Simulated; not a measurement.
A generator proposed this cell of Ga2O3.

```cif
data_structure
_symmetry_space_group_name_H-M 'C2/m'
_symmetry_Int_Tables_number 12
_cell_length_a 5.3660
_cell_length_b 3.0999
_cell_length_c 7.6881
_cell_angle_alpha 90.000
_cell_angle_beta 90.165
_cell_angle_gamma 90.000
_cell_volume 127.88
loop_
_atom_site_label
_atom_site_type_symbol
_atom_site_symmetry_multiplicity
_atom_site_Wyckoff_symbol
_atom_site_fract_x
_atom_site_fract_y
_atom_site_fract_z
_atom_site_occupancy
Ga1 Ga 4 i 0.66685 0.00000 0.31037 1
O1 O 2 c 0.00000 0.00000 0.50000 1
O2 O 4 i 0.66820 0.00000 0.82365 1
```

Computed with an electronic-structure code, DFT PBE, scalar-relativistic, plane waves, PAW. Settings: cutoff 420 eV, Γ-centred mesh 6×6×2 on the computed 5-atom cell, Gaussian smearing of 0.10 eV; no spin polarisation.

Formation energies are uncorrected and refer to the elements' standard structures at the same level (O₂ as a molecule).

Question: What does a single point on this coarse mesh give?

Answer: The pressure is -18.9 GPa (the mean over three directions, positive in compression), the largest force is 3.51 eV/Å, and the energy is −1.41 eV/atom against the elements. The shortest distance is 2.06 Å.

Question: How much does it gain on relaxing, and where does it end?

Answer: Relaxing gains about 0.27 eV/atom in 11 ionic steps and ends at −1.672 eV/atom on the finer mesh. The symmetry goes from C2/m (No. 12) to P-3m1 (No. 164). The volume per atom shrinks by 5.3 %, from 12.8 to 12.1 Å³. The shortest distance goes from 2.06 Å (Ga–O) to 1.90 Å (Ga–O). Conventional cell: a = 3.024 Å, c = 7.643 Å. Ga has 3 O at 1.90 Å and 3 O at 2.25 Å; O on a site of symmetry -3m is surrounded by 6 Ga at 2.25 Å; O on a site of symmetry 3m is surrounded by 3 Ga at 1.90 Å.

The last run used a 12×12×4 mesh (in the run's order of axes) for its 5-atom cell and Gaussian smearing of 0.02 eV. No dispersion correction is applied, so the spacing and binding between layers, chains or molecules are poorly described. The relaxation can't lower the symmetry of the start. A later test with randomly moved atoms led to a structure 11 meV/atom lower, so this end is a saddle point or a shallow minimum.

Wall times with 5 atoms in the input, where recorded: PBE single point, 2 s; PBE cell relaxation (2 runs), 15 to 20 s each. They ran on one thread of AMD EPYC 7B13 (Zen 3). Launch command: `dft run input.yaml --threads 1 --pin off --max-ram 2560MiB --backend cpu --events-out ev --progress --plain --runs-dir out`. This isn't a like-for-like benchmark. The hosts were shared, and the program was a development build.
